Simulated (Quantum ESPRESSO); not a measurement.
Runs of Quantum ESPRESSO 7.5 on TaO2. It takes space group P-3m1 (No. 164, trigonal). Conventional cell: a = 2.965 Å, b = 2.965 Å, c = 4.783 Å, α = 90.00°, β = 90.00°, γ = 120.00°. Ta (site symmetry -3m) has 6 O at 2.09 Å as nearest neighbours. O (site symmetry 3m) is surrounded by 3 Ta at 2.09 Å. The cell comes from a database or a generator and needn't be the stable form of this composition.

```tsv
task	spin	U	fixed moment (μB)	magnetic state asked for	moments locked	dos occupations	gap on the mesh (eV)	pressure (GPa)	moment (μB)	largest force (eV/Å)
single point	collinear, ferromagnetic start	Ta d U = 6 eV	1.0	fm	total	-	-	(a)	1.00	1.52
single point	collinear, zero start	Ta d U = 6 eV	0.0	nm_spin	total	-	-	5.5	0.00	1.14
single point	off	Ta d U = 6 eV	-	nm	none	-	none	5.5	-	1.14
single point	collinear, ferromagnetic start	Ta d U = 1 eV	-	free	none	-	none	2.1	0.33	(b)
single point	collinear, ferromagnetic start	Ta d U = 7 eV	-	free	none	-	none	12.1	1.00	1.51
projected density of states	collinear, ferromagnetic start	Ta d U = 6 eV	-	free	none	tetrahedra_opt	none	8.6	0.78	1.55
single point	collinear, ferromagnetic start	Ta d U = 6 eV	-	free	none	-	none	8.6	0.78	1.55
```

Alike in all rows: level PBE+U; potentials or basis GBRV 1.5 PBE; cell as given; k mesh 3 × 3 × 2; cutoff (eV) 612; smearing gaussian 0.05 eV; the mesh is coarse, so values aren't converged.

Problem. Estimate the missing entries.

Solution. (a) 10.6; (b) 1.13.

Caveats: all runs use coarse meshes; forces of over 1 eV/Å show positions far from the minimum, so gaps and moduli don't describe the material at rest (some runs); the total moment is fixed, so each spin has its own Fermi level (some runs); an odd number of electrons without spin polarisation forces a metal (some runs); a magnetic or distorted state may lie lower (some runs); U without spin polarisation on a metal has little footing (some runs).

A k mesh can miss the band edges, and the runs leave out spin-orbit coupling on Ta.

A gap of «none» marks a metal or a gap under the smearing width.

Run times: 7 timed runs behind this (inputs of 3 atoms) took 13 to 35 s of wall time each (median 24 s), on one thread of Intel Xeon at 2.7 GHz. The hosts were shared with other jobs, which can slow a run.
